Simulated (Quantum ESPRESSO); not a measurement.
**KF (Carobbiite): phonons by linear response**

Wanted: phonon bands, density of states and zone-centre response of KF (Carobbiite).

Main program and level: Quantum ESPRESSO 7.5; DFT PBE, scalar-relativistic, plane waves, PseudoDojo norm-conserving pseudopotentials.

Most raw output is cut from this account.

### Step 1. The starting structure

It takes space group Fm-3m (No. 225, cubic). Conventional cell: a = 5.344 Å, b = 5.344 Å, c = 5.344 Å, α = 90.00°, β = 90.00°, γ = 90.00°. Nearest to K lie 6 F at 2.67 Å. Nearest to F lie 6 K at 2.67 Å. Farther neighbours and most contacts between anions are not listed.

### Step 2. A first look

A cheap run with smearing and empty bands tells whether the crystal has a gap, which decides between fixed occupations and smearing later on.

Input file probe.in:

```
&control
   calculation = 'scf'
   prefix = 'x'
   outdir = './tmp'
   pseudo_dir = './pseudo'
   tprnfor = .true.
   tstress = .true.
   verbosity = 'high'
/
&system
   ibrav = 0
   nat = 2
   ntyp = 2
   ecutwfc = 92.0
   occupations = 'smearing'
   smearing = 'gaussian'
   degauss = 0.01
/
&electrons
   conv_thr = 1.0d-07
   mixing_beta = 0.7
   electron_maxstep = 100
/
ATOMIC_SPECIES
 K      39.0983  K.upf
 F      18.9984  F.upf
CELL_PARAMETERS angstrom
    -2.671850000    0.000000000    2.671850000
     0.000000000    2.671850000    2.671850000
    -2.671850000    2.671850000    0.000000000
ATOMIC_POSITIONS crystal
 K      0.000000000   0.000000000   0.000000000
 F      0.500000000   0.500000000   0.500000000
K_POINTS automatic
 6 6 6 0 0 0
```

Started as:

```
> OMP_NUM_THREADS=1 mpirun -n 4 pw.x -nk 4 -in probe.in > probe.out
```

Wall time 3.3 s (4 MPI ranks of Arm Neoverse V2, shared host); 13 s of CPU time.

Read from the output:

```
volume per atom   : 19.07 Å³
pressure          : 1.278 GPa
gap on the k-mesh : 6.198 eV
```

A gap of 6.2 eV opens on this mesh, so the crystal is taken as an insulator; the start stands at 1.3 GPa.

### Step 3. Relaxation

The relaxation runs at a cutoff a fifth above that of the response, since stress converges more slowly with the basis than frequencies do. Forces and stress are brought to rest with tight thresholds.

Input file relax.in:

```
&control
   calculation = 'vc-relax'
   prefix = 'x'
   outdir = './tmp'
   pseudo_dir = './pseudo'
   tprnfor = .true.
   tstress = .true.
   forc_conv_thr = 2.0d-05
   etot_conv_thr = 1.0d-07
   nstep = 40
/
&system
   ibrav = 0
   nat = 2
   ntyp = 2
   ecutwfc = 110
   occupations = 'fixed'
   nbnd = 10
/
&electrons
   conv_thr = 1.0d-11
   mixing_beta = 0.7
   electron_maxstep = 100
/
&ions
/
&cell
   press_conv_thr = 0.2
/
ATOMIC_SPECIES
 K      39.0983  K.upf
 F      18.9984  F.upf
CELL_PARAMETERS angstrom
    -2.671850000    0.000000000    2.671850000
     0.000000000    2.671850000    2.671850000
    -2.671850000    2.671850000    0.000000000
ATOMIC_POSITIONS crystal
 K      0.000000000   0.000000000   0.000000000
 F      0.500000000   0.500000000   0.500000000
K_POINTS automatic
 8 8 8 0 0 0
```

Started as:

```
> OMP_NUM_THREADS=1 mpirun -n 4 pw.x -nk 4 -in relax.in > relax.out
```

Run time: 44 s. Hardware: 4 MPI ranks.

The steps of the relaxation:

| step | energy less that of the first step (eV) | largest force (eV/Å) | pressure (GPa) | volume (Å³) |
| --- | --- | --- | --- | --- |
| 1 | 0.0000 | 0.0000 | 1.29 | 38.15 |
| 2 | -0.0019 | 0.0000 | 1.06 | 38.40 |
| 3 | -0.0035 | 0.0000 | 0.82 | 38.68 |
| 4 | -0.0052 | 0.0000 | 0.47 | 39.10 |
| 5 | -0.0061 | 0.0000 | 0.02 | 39.69 |
| 6 | -0.0061 | 0.0000 | 0.00 | 39.72 |
| 7 | -0.0061 | 0.0000 | 0.00 | 39.72 |
| 8 | -0.0061 | 0.0000 | 0.00 | 39.72 |

| conventional cell, symmetrised | before | after | change |
| --- | --- | --- | --- |
| a (Å) | 5.344 | 5.416 | +1.4 % |
| b (Å) | 5.344 | 5.416 | +1.4 % |
| c (Å) | 5.344 | 5.416 | +1.4 % |
| volume (Å³/atom) | 19.07 | 19.86 | +4.1 % |

The relaxed structure:

```
K F
1.0
    -2.70801    0.00000    2.70801
     0.00000    2.70801    2.70801
    -2.70801    2.70801    0.00000
K F
1 1
Direct
  0.00000 0.00000 0.00000
  0.50000 0.50000 0.50000
```

The last row of the table of steps is pw.x's closing run on a basis chosen anew for the final cell, so its energy can jump.

This step gave:

```
volume per atom   : 19.86 Å³
pressure          : 0.001 GPa
gap on the k-mesh : 5.99 eV
```

The volume changes by +4.1 % from the cell with which this run began.

### Step 4. Self-consistent run for the response

The response is built on this ground state, so it is converged far tighter than an energy would need. With a gap, occupations are fixed, which also allows the response to an electric field.

Input file scf.in:

```
&control
   calculation = 'scf'
   prefix = 'x'
   outdir = './tmp'
   pseudo_dir = './pseudo'
   tprnfor = .true.
   tstress = .true.
/
&system
   ibrav = 0
   nat = 2
   ntyp = 2
   ecutwfc = 92.0
   occupations = 'fixed'
   nbnd = 10
/
&electrons
   conv_thr = 1.0d-12
   mixing_beta = 0.7
   electron_maxstep = 100
/
ATOMIC_SPECIES
 K      39.0983  K.upf
 F      18.9984  F.upf
CELL_PARAMETERS angstrom
    -2.708005493    0.000000000    2.708005493
     0.000000000    2.708005493    2.708005493
    -2.708005493    2.708005493    0.000000000
ATOMIC_POSITIONS crystal
 K      0.000000000   0.000000000   0.000000000
 F      0.500000000   0.500000000   0.500000000
K_POINTS automatic
 8 8 8 0 0 0
```

Started as:

```
> OMP_NUM_THREADS=1 mpirun -n 4 pw.x -nk 4 -in scf.in > scf.out
```

The job ended after 6.6 s (4 MPI ranks; 26 s of CPU time).

Numbers from this step:

```
pressure : -0.004 GPa
```

The cell stands at -0.004 GPa, close enough for phonons.

### Step 5. Linear response on the mesh

Linear response treats each wavevector in the unit cell, with no supercell; the 4×4×4 mesh fixes the range of the force constants to be had.

Input file ph.in:

```
phonons
&inputph
   prefix = 'x'
   outdir = './tmp'
   fildyn = 'x.dyn'
   tr2_ph = 1.0d-18
   epsil = .true.
   ldisp = .true.
   nq1 = 4
   nq2 = 4
   nq3 = 4
/
```

Started as:

```
> OMP_NUM_THREADS=1 mpirun -n 4 ph.x -nk 4 -in ph.in > ph.out
```

Wall time 41 min (4 MPI ranks); 2.7 h of CPU time.

Numbers from this step:

| Property | Result |
| --- | --- |
| miss of the charge sum rule | 6.00e-5 e |
| largest acoustic frequency at the zone centre before the sum rule | 1.54 cm⁻¹ |
| highest optical zone-centre mode (no LO-TO term) | 164.9 cm⁻¹ |
| lowest optical zone-centre mode | 164.9 cm⁻¹ |
| mean high-frequency dielectric constant | 1.955 |
| largest Born charge in size (third of the trace) | 1.134 e |
| lowest mode on the q mesh (acoustic ones at the zone centre apart) | 65.08 cm⁻¹ |

Frequencies (cm⁻¹) at each irreducible wavevector; negative means imaginary. Frequencies by wavevector:

| q (fractions) | star | mode 1 | mode 2 | mode 3 | mode 4 | mode 5 | mode 6 |
| --- | --- | --- | --- | --- | --- | --- | --- |
| 0 0 0 | 1 | 1.54 | 1.54 | 1.54 | 164.9 | 164.9 | 164.9 |
| 0 0 0.25 | 8 | 69.88 | 69.88 | 114 | 161.4 | 161.4 | 283.3 |
| 0 0 -0.5 | 4 | 103.5 | 103.5 | 154.8 | 154.8 | 187.1 | 246.5 |
| 0 0.25 0.25 | 6 | 65.08 | 65.08 | 129.5 | 169 | 169 | 252.6 |
| 0 0.25 -0.5 | 24 | 96.37 | 122.7 | 155.4 | 164.5 | 172.8 | 218.9 |
| 0 0.25 -0.25 | 12 | 102.8 | 107.1 | 152.4 | 154.7 | 175 | 240.3 |
| 0 -0.5 -0.5 | 3 | 91.01 | 91.01 | 163 | 172.5 | 172.5 | 192.8 |
| 0.25 -0.5 -0.25 | 6 | 127.1 | 135.4 | 135.4 | 180.5 | 180.9 | 180.9 |

Born charge (rows field, columns displacement), before the sum rule (e), principal values of the symmetric part by kind of site:

| atom | atoms with these values | low | middle | high | mean |
| --- | --- | --- | --- | --- | --- |
| K1 | 1 | 1.13 | 1.13 | 1.13 | 1.13 |
| F2 | 1 | -1.13 | -1.13 | -1.13 | -1.13 |

In full for K1:

```
1.13 0.00 0.00
0.00 1.13 0.00
0.00 0.00 1.13
```

High-frequency dielectric tensor:

```
1.95 0.00 0.00
0.00 1.95 0.00
0.00 0.00 1.95
```

The acoustic modes at Γ come out as far as 1.5 cm⁻¹ from zero, where they should vanish, a small numerical error; the Born charges miss their sum rule by 6.0e-5 e, which is good.

### Step 6. Fourier transform to real space

The dynamical matrices of the mesh are Fourier-transformed to force constants in real space, after the long-range dipole part is taken out.

Input file q2r.in:

```
&input
   fildyn = 'x.dyn'
   zasr = 'simple'
   flfrc = 'x.fc'
/
```

Started as:

```
> q2r.x < q2r.in > q2r.out
```

Wall time 0.5 s (1 thread).

### Step 7. Dispersion

From the force constants any wavevector is cheap; points of the mesh come back as solved, but for the sum rule and, in polar crystals, the LO-TO term at Γ; the rest is interpolation.

Input file matdyn.in:

```
&input
   asr = 'simple'
   flfrc = 'x.fc'
   flfrq = 'x.freq'
   flvec = 'x.modes'
   q_in_band_form = .true.
   q_in_cryst_coord = .true.
/
8
  0.0000000   0.0000000   0.0000000  12  ! GAMMA
  0.0000000   0.5000000   0.5000000  12  ! X
  0.0000000   0.6250000   0.3750000   1  ! U
 -0.3750000   0.3750000   0.0000000  12  ! K
  0.0000000   0.0000000   0.0000000  12  ! GAMMA
  0.0000000   0.5000000   0.0000000  12  ! L
 -0.2500000   0.5000000   0.2500000  12  ! W
  0.0000000   0.5000000   0.5000000   1  ! X
```

Started as:

```
> matdyn.x -in matdyn.in > matdyn.out
```

Elapsed: 0.51 s, on 1 thread.

This step gave:

- lowest frequency on the path: 0 cm⁻¹

Matdyn.x, sum rule simple. The phonon branches at the labelled points (cm⁻¹):

| point | branch 1 | branch 2 | branch 3 | branch 4 | branch 5 | branch 6 |
| --- | --- | --- | --- | --- | --- | --- |
| Γ | 0 | 0 | 0 | 165 | 165 | 301 |
| halfway | 65 | 65 | 130 | 169 | 169 | 252 |
| X | 91 | 91 | 163 | 172 | 172 | 193 |
| halfway | 94 | 107 | 160 | 170 | 179 | 191 |
| U | 101 | 138 | 149 | 165 | 185 | 193 |
| jump to K | 101 | 138 | 149 | 165 | 185 | 193 |
| halfway | 80 | 87 | 129 | 155 | 172 | 266 |
| Γ | 0 | 0 | 0 | 165 | 165 | 301 |
| halfway | 70 | 70 | 114 | 161 | 161 | 283 |
| L | 104 | 104 | 155 | 155 | 187 | 246 |
| halfway | 108 | 121 | 161 | 164 | 173 | 222 |
| W | 127 | 135 | 135 | 180 | 181 | 181 |
| halfway | 106 | 110 | 156 | 175 | 177 | 189 |
| X | 91 | 91 | 163 | 172 | 172 | 193 |

All branches are real along the path.

### Step 8. Sums over the zone

Sums over the zone need many more wavevectors than were solved, so the interpolation is sampled on a dense mesh.

Input file matdyn.in:

```
&input
   asr = 'simple'
   flfrc = 'x.fc'
   dos = .true.
   fldos = 'x.dos'
   nk1 = 14
   nk2 = 14
   nk3 = 14
   deltaE = 0.3
/
```

Started as:

```
> matdyn.x -in matdyn.in > matdyn.out
```

Elapsed: 5.7 s, on 1 thread.

Read from the output:

```
share of modes beyond 3i cm⁻¹ on the dense interpolated mesh : 0
zero-point energy per atom                                   : 28.24 meV
heat capacity at 300 K                                       : 23.77 J/(mol atoms K)
vibrational entropy at 300 K                                 : 34.95 J/(mol atoms K)
```

The phonon density of states has structure finer than the step of the table below, so its rows give means over 10 cm⁻¹, whole bins alone (the curve runs from 0 to 301 cm⁻¹). Peaks (cm⁻¹: height): total 104.4: 0.0689, 156.6: 0.106, 169.2: 0.112, 192.6: 0.0149; F 156.6: 0.0733, 169.2: 0.0798, 192.6: 0.0145; K 104.4: 0.062, 153.0: 0.0429, 163.8: 0.0332.

Tetrahedra. The phonon density of states by wavenumber; means over each step; values in 1/cm⁻¹/cell:

| wavenumber (cm⁻¹) | total | F | K |
| --- | --- | --- | --- |
| 10 | 6.1e-5 | 2.0e-5 | 4.1e-5 |
| 20 | 3.5e-4 | 1.1e-4 | 2.4e-4 |
| 30 | 0.00126 | 4.0e-4 | 8.6e-4 |
| 40 | 0.00268 | 8.2e-4 | 0.00186 |
| 50 | 0.00456 | 0.00135 | 0.00321 |
| 60 | 0.00732 | 0.00207 | 0.00525 |
| 70 | 0.0112 | 0.00297 | 0.00821 |
| 80 | 0.0173 | 0.00419 | 0.0131 |
| 90 | 0.0297 | 0.00629 | 0.0234 |
| 100 | 0.0516 | 0.00723 | 0.0444 |
| 110 | 0.0441 | 0.00471 | 0.0394 |
| 120 | 0.0253 | 0.00313 | 0.0222 |
| 130 | 0.0196 | 0.00287 | 0.0167 |
| 140 | 0.0110 | 0.00240 | 0.00858 |
| 150 | 0.0428 | 0.0145 | 0.0283 |
| 160 | 0.0942 | 0.0644 | 0.0298 |
| 170 | 0.101 | 0.0699 | 0.0306 |
| 180 | 0.0360 | 0.0250 | 0.0109 |
| 190 | 0.00791 | 0.00752 | 3.9e-4 |
| 200 | 0.0120 | 0.0116 | 4.7e-4 |
| 210 | 0.0117 | 0.0111 | 6.1e-4 |
| 220 | 0.0118 | 0.0109 | 8.8e-4 |
| 230 | 0.0119 | 0.0107 | 0.00120 |
| 240 | 0.0121 | 0.0106 | 0.00154 |
| 250 | 0.0101 | 0.00837 | 0.00176 |
| 260 | 0.00762 | 0.00588 | 0.00174 |
| 270 | 0.00612 | 0.00451 | 0.00161 |
| 280 | 0.00476 | 0.00339 | 0.00137 |
| 290 | 0.00326 | 0.00226 | 0.00100 |

Harmonic thermodynamic functions per atom, summed over the density of states scaled to three modes an atom; melting is ignored. Thermodynamic functions:

| T (K) | F_vib (meV/atom) | S (J/mol-atom/K) | C_V (J/mol-atom/K) |
| --- | --- | --- | --- |
| 0 | 28.24 | 0 | 0 |
| 50 | 27.82 | 3.084 | 7.481 |
| 100 | 24.04 | 11.62 | 16.93 |
| 200 | 4.28 | 25.55 | 22.43 |
| 300 | -27.35 | 34.95 | 23.77 |
| 400 | -67.31 | 41.86 | 24.27 |
| 500 | -113.6 | 47.31 | 24.51 |
| 600 | -165 | 51.79 | 24.64 |
| 700 | -220.7 | 55.59 | 24.72 |
| 800 | -280.1 | 58.9 | 24.77 |
| 900 | -342.7 | 61.82 | 24.81 |
| 1000 | -408.1 | 64.43 | 24.83 |

At 300 K the heat capacity has reached 95 % of the Dulong-Petit value.

### Step 9. Zone-centre analysis

A rigid shift of the crystal must cost nothing, but grids and finite bases break this; the acoustic sum rule is imposed before the matrix is diagonalised again. With Born charges the intensities follow, and the static dielectric tensor.

Input file dynmat.in:

```
&input
   fildyn = 'x.dyn1'
   asr = 'simple'
   fileig = 'dynmat.eig'
   lperm = .true.
/
```

Started as:

```
> dynmat.x -in dynmat.in > dynmat.out
```

Run time: 0.45 s. Hardware: 1 thread.

Read from the output:

```
mean static dielectric constant : 6.536
```

Unit eigenvectors of the mass-weighted matrix after the sum rule; no LO-TO term. The modes at Γ (shares of kinetic energy by element, %):

| mode | frequency (cm⁻¹) | symmetry | K % | F % |
| --- | --- | --- | --- | --- |
| 1 | 0.0 | acoustic | 67 | 33 |
| 2 | 0.0 | acoustic | 67 | 33 |
| 3 | 0.0 | acoustic | 67 | 33 |
| 4 | 164.9 | T1u | 33 | 67 |
| 5 | 164.9 | T1u | 33 | 67 |
| 6 | 164.9 | T1u | 33 | 67 |

Displacements in mode 6 (164.9 cm⁻¹), the largest set to 1:
```
K1   0.01 -0.49  0.47
F2  -0.03  1.00 -0.98
```

Degenerate modes summed, no LO-TO term. Infrared lines, with heights relative to the strongest:

| position (cm⁻¹) | lines merged | label | IR intensity, relative |
| --- | --- | --- | --- |
| 165 | 3 | T1u | 100 |

Static dielectric tensor (ions relaxed, fixed cell):

```
6.54 0.00 0.00
0.00 6.54 0.00
0.00 0.00 6.54
```

The rule moves no optical mode by more than 0.1 cm⁻¹.

### Step 10. Check by a frozen phonon

The atoms are moved along one mode, by 0.015 Å at most in any Cartesian component, and the restoring forces give its frequency without the response code: a check of the response kernel of this functional.

Input file frozen.in:

```
&control
   calculation = 'scf'
   prefix = 'x'
   outdir = './tmp'
   pseudo_dir = './pseudo'
   tprnfor = .true.
/
&system
   ibrav = 0
   nat = 2
   ntyp = 2
   ecutwfc = 92.0
   occupations = 'fixed'
   nbnd = 10
/
&electrons
   conv_thr = 1.0d-11
   mixing_beta = 0.7
   electron_maxstep = 100
/
ATOMIC_SPECIES
 K      39.0983  K.upf
 F      18.9984  F.upf
CELL_PARAMETERS angstrom
    -2.708005493    0.000000000    2.708005493
     0.000000000    2.708005493    2.708005493
    -2.708005493    2.708005493    0.000000000
ATOMIC_POSITIONS crystal
 K      0.002621480   0.000003946  -0.002695797
 F      0.494605691   0.499991037   0.505548095
K_POINTS automatic
 8 8 8 0 0 0
```

Started as:

```
> OMP_NUM_THREADS=1 mpirun -n 4 pw.x -nk 4 -in frozen.in > frozen.out
```

Elapsed: 44 s, on 4 MPI ranks.

Read from the output:

| Quantity | Value |
| --- | --- |
| gap on the k-mesh | 5.990 eV |
| frequency from the forces | 164.9 cm⁻¹ |
| frequency from linear response | 164.9 cm⁻¹ |

The forces give 164.9 cm⁻¹ against 164.9 cm⁻¹ from linear response after the sum rule.

### Step 11. Sum rules set otherwise: a sum rule for molecules or wires on a crystal

This rule also removes rotations, which suits wires and not a crystal; it is tried to see the harm.

Input file dynmat.in:

```
&input
   fildyn = 'x.dyn1'
   asr = 'one-dim'
   fileig = 'dynmat.eig'
   lperm = .true.
/
```

Started as:

```
> dynmat.x -in dynmat.in > dynmat.out
```

Wall time 0.45 s (1 thread).

The program raised no error, yet the settings are not those of a careful run.

The fault: a sum rule for molecules or wires on a crystal; 1 optical mode is projected out to zero frequency, as if it were a rotation, and the static dielectric tensor is spoilt.

For a crystal the rule has to be 'simple' or 'crystal'.

Zone-centre frequencies as printed; negative means imaginary. Modes:

| mode | frequency (cm⁻¹) |
| --- | --- |
| 1 | 0 |
| 2 | 0 |
| 3 | 0 |
| 4 | 0 |
| 5 | 164.9 |
| 6 | 164.9 |

### Step 12. Modes along a direction of q (1 0 0)

A longitudinal polar mode sets up a macroscopic field that stiffens it; the term hangs on the direction from which q goes to zero.

Input file dynmat.in:

```
&input
   fildyn = 'x.dyn1'
   asr = 'simple'
   fileig = 'dynmat.eig'
   q(1) = 1.0
   q(2) = 0.0
   q(3) = 0.0
/
```

Started as:

```
> dynmat.x -in dynmat.in > dynmat.out
```

Wall time 0.45 s (1 thread).

This step gave:

```yaml
highest_mode_moved_by_the_lo_to_term: 301.4 cm⁻¹
```

Zone-centre frequencies as printed; negative means imaginary. Modes:

| mode | frequency (cm⁻¹) |
| --- | --- |
| 1 | 0 |
| 2 | 0 |
| 3 | 0 |
| 4 | 164.9 |
| 5 | 164.9 |
| 6 | 301.4 |

The field moves one mode, from 165 to 301 cm⁻¹; the others stay.

### Step 13. The dispersion under another sum rule (asr no)

The sum rule corrects the force constants themselves, so it can shift branches at any wavevector, low ones most.

Input file matdyn.in:

```
&input
   asr = 'no'
   flfrc = 'x.fc'
   flfrq = 'x.freq'
   flvec = 'x.modes'
   q_in_band_form = .true.
   q_in_cryst_coord = .true.
/
8
  0.0000000   0.0000000   0.0000000   8  ! GAMMA
  0.0000000   0.5000000   0.5000000   8  ! X
  0.0000000   0.6250000   0.3750000   1  ! U
 -0.3750000   0.3750000   0.0000000   8  ! K
  0.0000000   0.0000000   0.0000000   8  ! GAMMA
  0.0000000   0.5000000   0.0000000   8  ! L
 -0.2500000   0.5000000   0.2500000   8  ! W
  0.0000000   0.5000000   0.5000000   1  ! X
```

Started as:

```
> matdyn.x -in matdyn.in > matdyn.out
```

Wall time 0.49 s (1 thread).

Read from the output:

```yaml
lowest_frequency_on_the_path: 1.544 cm⁻¹
```

At the labelled points the branches move by no more than 1.6 cm⁻¹.

### Step 14. A changed mass

Force constants don't depend on the masses, so an isotope effect costs no new response.

Input file matdyn.in:

```
&input
   asr = 'simple'
   flfrc = 'x.fc'
   flfrq = 'x.freq'
   flvec = 'x.modes'
   q_in_band_form = .true.
   q_in_cryst_coord = .true.
   amass(1) = 39.098
   amass(2) = 37.997
/
8
  0.0000000   0.0000000   0.0000000   8  ! GAMMA
  0.0000000   0.5000000   0.5000000   8  ! X
  0.0000000   0.6250000   0.3750000   1  ! U
 -0.3750000   0.3750000   0.0000000   8  ! K
  0.0000000   0.0000000   0.0000000   8  ! GAMMA
  0.0000000   0.5000000   0.0000000   8  ! L
 -0.2500000   0.5000000   0.2500000   8  ! W
  0.0000000   0.5000000   0.5000000   1  ! X
```

Started as:

```
> matdyn.x -in matdyn.in > matdyn.out
```

The job ended after 0.49 s (1 thread).

Numbers from this step:

| Property | Result |
| --- | --- |
| lowest frequency on the path | 0 cm⁻¹ |

(Continued in part 2 of 2.)

[Host names and launcher messages were left out of these logs when they were recorded.]

[Logs are printed without paths, hosts, clocks, repeated set-up lines and the standing remarks that a program may print on its own settings, such as how far it seeks lower states.]

[Hosts, paths, dates, database ids (printed as entryN), source tags and the programs' standing remarks are cut or masked in the printed files.]
